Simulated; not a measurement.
**Surface calculation: bcc Fe (100), 2 layers**

The slab is cut from the bcc crystal, the stable phase, as relaxed on PAW files (11.76 Å³/atom), with 16 Å of vacuum and a dipole correction:

```
Fe
1.0
     2.86545    0.00000    0.00000
     0.00000    2.86545    0.00000
     0.00000    0.00000   17.43270
Fe
2
Direct
  0.25000 0.25000 0.45891
  0.75000 0.75000 0.54109
```

Computed with an electronic-structure code; functional r²SCAN, scalar-relativistic. Settings: a Γ-centred 11×11×1 k mesh, Fermi–Dirac smearing of 0.08 eV, spin-polarised from start moments Fe1 2.5, Fe2 2.5 μB. Methods: LAPW: all electrons, basis error target 1 meV/atom; PAW: frozen-core files, cutoff 500 eV.

The bulk energy comes from a cell in the slab's orientation on a 11×11×11 mesh. The surface energy is (E(slab) − N·E(bulk))/2A at zero smearing, the mean of both faces; thin slabs carry quantum-size effects.

Other magnetic orders may lie lower. The PAW files were made under PBE. The cell is 1×1, so reconstructions are forbidden, and in slabs of four or five layers the relaxations can be far larger than at a real surface.

Question: As cut, the LAPW slab lies 2.558 eV above 2 atoms of bulk. What surface energy is that?

Answer: Over two faces of 8.21 Å² it is 155.8 meV/Å², and times 16.02 J/m² per eV/Å² that gives γ = 2.496 J/m².

Question: What do relaxation and the other method give, and what work function comes out?

Answer: 

```json
{"method": "LAPW", "γ as cut (J/m²)": "2.496", "γ relaxed (J/m²)": "2.428", "Φ as cut (eV)": "3.81", "Φ relaxed (eV)": "3.86"}
{"method": "PAW", "γ as cut (J/m²)": "2.500", "γ relaxed (J/m²)": "2.433", "Φ as cut (eV)": "3.82", "Φ relaxed (eV)": "3.87"}
```

Question: How do the spacings between the planes relax?

Answer: From the bottom face up: d12 -10.0 % of 1.433 Å.

Question: How do the moments vary through the slab?

Answer: Fe1 3.09, Fe2 3.09 μB in the LAPW spheres; the bulk has Fe 2.79 μB.

Question: A field of 0.2 V/Å is applied along the normal, atoms held. What follows?

Answer: LAPW finds an induced dipole of 0.0428 e·Å a cell (PAW 0.0429), that is 4.72 Å for 4πα over the area, against 1.29 Å between the outer atoms.

Question: What changes if the vacuum is set to 11 Å?

Answer: LAPW then gives: no gap, work function 3.86 eV; PAW: no gap, work function 3.86 eV. The program warns that the vacuum is too thin.

Cost: 10 timed runs behind this (inputs of 2 atoms) needed 2.2 to 52 s of wall time each (median 18 s), on 2 threads of AMD EPYC 9R45 (Zen 5). Launch command: `dft run input.yaml --threads 2 --pin off --max-ram 6144MiB --backend cpu --events-out ev --progress --plain --runs-dir out`. The hosts were shared, and the program was a development build.
